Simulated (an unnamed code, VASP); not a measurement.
**As in VASP and in the unnamed code**

```
As
1.0
    -3.23120    3.23120    3.23120
     3.23120   -3.23120    3.23120
     3.23120    3.23120   -3.23120
As
4
Direct
  0.75000 0.75000 0.75000
  0.50000 0.00000 0.75000
  0.00000 0.75000 0.50000
  0.75000 0.50000 0.00000
```

Alike in both runs: task relaxation of cell and atoms; functional PBE; k mesh 4 × 4 × 4; occupations gaussian, width 0.1 eV; no spin polarisation.

|  | VASP | unnamed code |
| --- | --- | --- |
| version | VASP 6.6.1 | unnamed code |
| potentials or method | VASP PAW PBE potentials, release 64 (As) | scalar-relativistic, plane waves, PAW |
| plane-wave cutoff (eV) | 600 | 420 |
| valence electrons in the cell | 20 | 60 |

|  | VASP | unnamed code | unnamed code less VASP |
| --- | --- | --- | --- |
| gap on the k mesh at the Fermi level, each at its own relaxed structure (eV) | none | none | - |
| relaxed volume (Å³/atom) | 43.28 | 42.75 | -0.529 |
| relaxed cell length with the largest relative difference (Å) | 6.081 | 6.056 | -0.0249 |
| energy change over the relaxation (meV/atom) | -280 | -268 | +12.2 |

A gap of «none» marks a metal or a gap that the smearing closes. The two sets of potentials don't hold the same shells in valence.

Caveats: the volume moved by over 15 % (VASP).

How long it took:

|  | VASP | unnamed code |
| --- | --- | --- |
| wall time | not given | 12 s |
| run on | 1 core | 1 thread |
| processor | Intel Xeon Platinum 8488C (Sapphire Rapids) | Intel Xeon Platinum 8488C (Sapphire Rapids) |
| launch command | `mpirun -np 1 vasp_std > vasp.out` | `dft run input.yaml --threads 1 --pin off --max-ram 2048MiB --backend cpu --events-out ev --progress --plain --runs-dir out` |

Each run was timed once on a shared host, so it is rough. The unnamed code's time covers its whole relaxation, of 4 steps. The unnamed code was a development build. These times show the scale of the cost.
